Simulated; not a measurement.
Theory: DFT PBE, scalar-relativistic, plane waves, PAW. Settings: cutoff 420 eV, Γ-centred meshes spaced at most about 0.3 Å⁻¹, and about 0.25 Å⁻¹ or finer for metals (2π included), Gaussian smearing. No spin polarisation in the final relaxations.

All energies are static (0 K, no zero-point motion).

Two forms of Zr3SiO were relaxed alike.

A.

```yaml
crystal:
  lattice:
    - [4.39481, 0.00000, 0.00000]
    - [0.00000, 4.39481, 0.00000]
    - [0.00000, 0.00000, 4.39481]
  atoms:
    - { symbol: Zr, position: [0.00000, 0.50000, 0.00000] }
    - { symbol: Zr, position: [0.00000, 0.00000, 0.50000] }
    - { symbol: Zr, position: [0.50000, 0.00000, 0.00000] }
    - { symbol: Si, position: [0.50000, 0.50000, 0.50000] }
    - { symbol: O, position: [0.00000, 0.00000, 0.00000] }
```

B.

```yaml
crystal:
  lattice:
    - [3.05841, 0.00000, 0.00000]
    - [0.00000, 3.05841, 0.00000]
    - [0.00000, 0.00000, 10.18555]
  atoms:
    - { symbol: Zr, position: [0.00000, 0.00000, 0.00000] }
    - { symbol: Zr, position: [0.00000, 0.00000, 0.32419] }
    - { symbol: Zr, position: [0.00000, 0.00000, 0.67581] }
    - { symbol: Si, position: [0.50000, 0.50000, 0.50000] }
    - { symbol: O, position: [0.50000, 0.50000, 0.00000] }
```

Question: Which would you expect to be lower, and how large is the difference?

Answer: A is lower, by 283 meV/atom. A has the antiperovskite type, space group Pm-3m (No. 221), 17.0 Å³/atom and no gap on its mesh; B has space group P4/mmm (No. 123), 19.1 Å³/atom and no gap. Counting Si or Zr atoms around O (for each partner element, those within 1.25 times its shortest distance or 1.15 times the sum of covalent radii, where it is the nearest in units of that sum or under 1.3), A has O 6 and B has O 4. The denser one is the lower, and pressure would at first widen the difference. In A, Zr has 2 O at 2.20 Å, 4 Si at 3.11 Å and 8 Zr at 3.11 Å; Si has 12 Zr at 3.11 Å; around O lie 6 Zr at 2.20 Å. In B, Zr on a site of symmetry 4/mmm is surrounded by 4 O at 2.16 Å, 4 Zr at 3.06 Å and 2 Zr at 3.30 Å; Si is surrounded by 8 Zr at 2.81 Å and 4 Si at 3.06 Å; O is surrounded by 4 Zr at 2.16 Å; 1 more site not described. Both come from invented guesses.

Cells relaxed within their symmetry can be saddle points.

Of two of the runs behind this (PBE cell relaxation; inputs of 5 atoms), the shorter took 20 s of wall time and the longer 73 s, on one thread of Arm Neoverse V1. Launch command: `dft run input.yaml --threads 1 --pin off --max-ram 2560MiB --backend cpu --events-out ev --progress --plain --runs-dir out`. The hosts were shared, so the times are rough. The program was a development build.
